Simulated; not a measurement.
# 6 guesses for Sc2InSb3 and where they end

These are results of DFT PBE, scalar-relativistic, plane waves, PAW, not measurements. All cells share a 420 eV cutoff and Γ-centred k meshes spaced about 0.3 Å⁻¹ or finer (0.25 for metals, 2π included). No spin polarisation in the final relaxations.

Each guess was relaxed in cell and atoms at zero pressure, within the symmetry of its start. These are static total energies at zero pressure. Coordination counts Sb atoms around In and Sc (those within 1.25 times the shortest such distance or 1.15 times the sum of covalent radii; a plus sign parts nearer from farther groups; the shortest distance is added where it is long for a bond).

| guess | made from | start group | V start (Å³/atom) | end group | V end (Å³/atom) | coordination at the end | gap on mesh (eV) | E over the lowest end (meV/atom) |
| --- | --- | --- | --- | --- | --- | --- | --- | --- |
| 1 | Zr2CuSb3 type | P-4m2 | 25.1 | P-4m2 | 25.0 | Sc 7, In 4+4 | 0 | 49 |
| 2 | a cell proposed by chemical analogy | P3m1 | 28.3 | P3m1 | 29.0 | Sc 6, In 4 | 0 | 19 |
| 3 | NdAl3Pd2 type | P6/mmm | 26.3 | P6/mmm | 27.8 | Sc 6, In 12 from 4.0 Å | 0 | 109 |
| 4 | a cell proposed by chemical analogy | Immm | 24.9 | Immm | 27.3 | Sc 6, In 6 | 0 | 46 |
| 5 | a cell proposed by chemical analogy | I4/mmm | 24.9 | I4/mmm | 27.2 | Sc 6, In 6 | 0 | 0 |
| 6 | a cell proposed by chemical analogy | P-3m1 | 25.1 | ? | ? | ? | ? | ? |

Guess 6 as it starts:

```
CELL_PARAMETERS angstrom
4.15000 0.00000 0.00000
-2.07500 3.59401 0.00000
0.00000 0.00000 10.10000
ATOMIC_POSITIONS crystal
Sc 0.66667 0.33333 0.66670
Sc 0.33333 0.66667 0.33330
In 0.00000 0.00000 0.00000
Sb 0.33333 0.66667 0.83330
Sb 0.66667 0.33333 0.16670
Sb 0.00000 0.00000 0.50000
```

Question: Predict the end of this guess and its energy over the lowest end.

Answer: It ends in Sc and In ordered on rock salt sites, space group P-3m1 (No. 164), with a = 4.184 Å, c = 10.659 Å, 26.9 Å³/atom and no gap; its coordination is Sc 6, In 6. It lies 27 meV/atom over the lowest end, within the noise of guess 2 and below guess 4. Counting Sb atoms around In and Sc, this end and the lowest (guess 5) both have Sc 6, In 6.

```cif
data_structure
_symmetry_space_group_name_H-M 'P 1'
_symmetry_Int_Tables_number 1
_cell_length_a 4.1836
_cell_length_b 4.1836
_cell_length_c 10.6588
_cell_angle_alpha 90.000
_cell_angle_beta 90.000
_cell_angle_gamma 120.000
_cell_volume 161.56
loop_
_atom_site_label
_atom_site_type_symbol
_atom_site_fract_x
_atom_site_fract_y
_atom_site_fract_z
_atom_site_occupancy
Sc1 Sc 0.66667 0.33333 0.65771 1
Sc2 Sc 0.33333 0.66667 0.34229 1
In1 In 0.00000 0.00000 0.00000 1
Sb1 Sb 0.33333 0.66667 0.82112 1
Sb2 Sb 0.66667 0.33333 0.17888 1
Sb3 Sb 0.00000 0.00000 0.50000 1
```

Formation energies are uncorrected and refer to the elements' standard structures at the same level.

Question: Is the lowest end bound against the elements?

Answer: Yes: its formation energy is −0.55 eV/atom. Whether it is stable depends on the other phases of the system, which aren't compared here.

For metals, differences of a few meV/atom aren't resolved. These runs have no spin–orbit coupling, which can matter for Sb. The I4/mmm cell has imaginary phonons, to 9i cm⁻¹ on its k mesh, which in a cell without a gap can be an artefact. Without a clear test, and held by symmetry: P3m1, P-3m1, Immm, P-4m2 and P6/mmm. A lower structure may well exist outside this small set. Some types were kept out of the candidates beforehand, so the set may lack a known form.

Cost: 12 of the runs behind this (PBE cell relaxation; inputs of 6 atoms) took 23 s to 6 min of wall time each (median 71 s), on one thread of Arm Neoverse V2. Launch command: `dft run input.yaml --threads 1 --pin off --max-ram 2560MiB --backend cpu --events-out ev --progress --plain --runs-dir out`. The hosts were shared, so the times are rough. The program was a development build.
